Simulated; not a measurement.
# Calculated electric field gradients for SrTiO3 at a changed volume

The cell is an entry of the Crystallography Open Database (COD), relaxed with PBE at fixed cell and then changed (volume scaled by 0.94, ions relaxed).

```cif
data_SrTiO3
_symmetry_space_group_name_H-M 'I4/mcm'
_symmetry_Int_Tables_number 140
_cell_length_a 5.3985
_cell_length_b 5.3985
_cell_length_c 7.6369
_cell_angle_alpha 90.000
_cell_angle_beta 90.000
_cell_angle_gamma 90.000
loop_
_atom_site_label
_atom_site_type_symbol
_atom_site_symmetry_multiplicity
_atom_site_Wyckoff_symbol
_atom_site_fract_x
_atom_site_fract_y
_atom_site_fract_z
Sr Sr 4 b 0.0000 0.5000 0.2500
Ti Ti 4 c 0.0000 0.0000 0.0000
O5 O 4 a 0.0000 0.0000 0.2500
O7 O 8 h 0.2209 0.7209 0.0000
```

One atom of each set is listed; the run and its k-mesh use a cell of 10 atoms with edges of 5.40, 5.40, 5.40 Å.

Method: Kohn–Sham DFT, PBE, plane waves and PAW, scalar-relativistic, 420 eV cutoff, Γ-centred 8×8×8 k-points, Fermi–Dirac smearing 0.02 eV.

Conventions: |V_zz| ≥ |V_yy| ≥ |V_xx|, η = (V_xx − V_yy)/V_zz, C_Q = eQV_zz/h. ν_Q = 3|C_Q|/[2I(2I − 1)].

Sr-87: I = 9/2, Q = 305.0 mb; ⁴⁷Ti: I = 5/2, Q = 302.0 mb; ¹⁷O: I = 5/2, Q = -25.58 mb. Nuclear quadrupole moments: year-2017 set (Pyykkö).

Task: Which values are expected at the nuclei?

Result: 

```csv
site,atoms,first shell,C_Q (MHz),η,ν_Q (MHz)
Sr,2,12 O at 2.55–2.86 Å,-20.7,0.00,0.862
Ti,2,6 O at 1.91–1.92 Å,-4.71,0.00,0.707
O5,2,"2 Ti at 1.91 Å, angle 180°; also 4 Sr at 2.70 Å",-0.338,0.00,0.051
O7,4,"2 Ti at 1.92 Å, angle 167°; also 4 Sr at 2.55–2.86 Å",-0.621,0.09,0.093
```

An axis of threefold or higher order runs through Sr, Ti and O5, so V_zz lies along it and η is zero. At O7 V_zz points along the line of its two bonds (within 1°).

Without spin–orbit coupling (the program notes it for Sr) the gradients can shift by some per cent, and by up to a factor of two, as the program warns. At this changed cell the PBE pressure is 18 GPa.

The relaxation (5 steps) took 8.4 s of wall time (29 s of CPU time) and 0.72 GiB at its peak, on 4 threads of AMD EPYC 9R45 (Zen 5) (x86_64; 16 cores open to the job, memory cap 8.0 GiB, no GPU), a shared host with a load of 0.3 a core.
